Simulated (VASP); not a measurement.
A run of VASP 6.6.1:

Contents of INCAR:

```
SYSTEM = BAs
PREC     = Accurate       ! precision mode
ENCUT    = 520            ! plane-wave cutoff, eV
EDIFF    = 1E-6           ! SCF threshold, eV
ISMEAR   = 0              ! smearing method
SIGMA    = 0.1            ! smearing width, eV
LREAL    = .FALSE.        ! projectors in reciprocal space
LASPH    = .TRUE.         ! aspherical terms in the spheres
NELM     = 60             ! most SCF steps
ALGO     = Normal         ! electronic algorithm
ISIF     = 2              ! what is computed and relaxed
LWAVE    = .FALSE.        ! write WAVECAR
LCHARG   = .FALSE.        ! write CHGCAR
LDIPOL   = .TRUE.       
IDIPOL   = 3            
DIPOL    = 0.5 0.5 0.500
GGA      = PE             ! functional
IVDW     = 12             ! dispersion correction
NBANDS   = 11             ! bands
```

KPOINTS

```
Automatic mesh
0
G
  6 6 1
  0 0 0
```

The input POSCAR:

```
BAs
1.0
    3.3763265085      0.0000000000      0.0000000000
   -1.6881632543      2.9239845278      0.0000000000
    0.0000000000      0.0000000000     28.0000000000
B As
1 1
Direct
    0.3333333333      0.6666666667      0.5000050884
    0.6666666667      0.3333333333      0.4999949116
```

Potentials or basis: VASP PAW PBE potentials, release 64 (B, As).

Launch:

```sh
$ cat potpaw_PBE.64/B/POTCAR potpaw_PBE.64/As/POTCAR > POTCAR
$ mpirun -np 1 vasp_std > vasp.out
```

Hardware: 1 thread of AMD EPYC 7R43 64-Core Processor (Zen 3), on a shared host.

Q: Estimate the wall time of this run.

A: Run time: 41 s on 1 thread of AMD EPYC 7R43 64-Core Processor (Zen 3) (shared host), peak memory 0.37 GiB. Counts: scf iterations 22, k points 7.
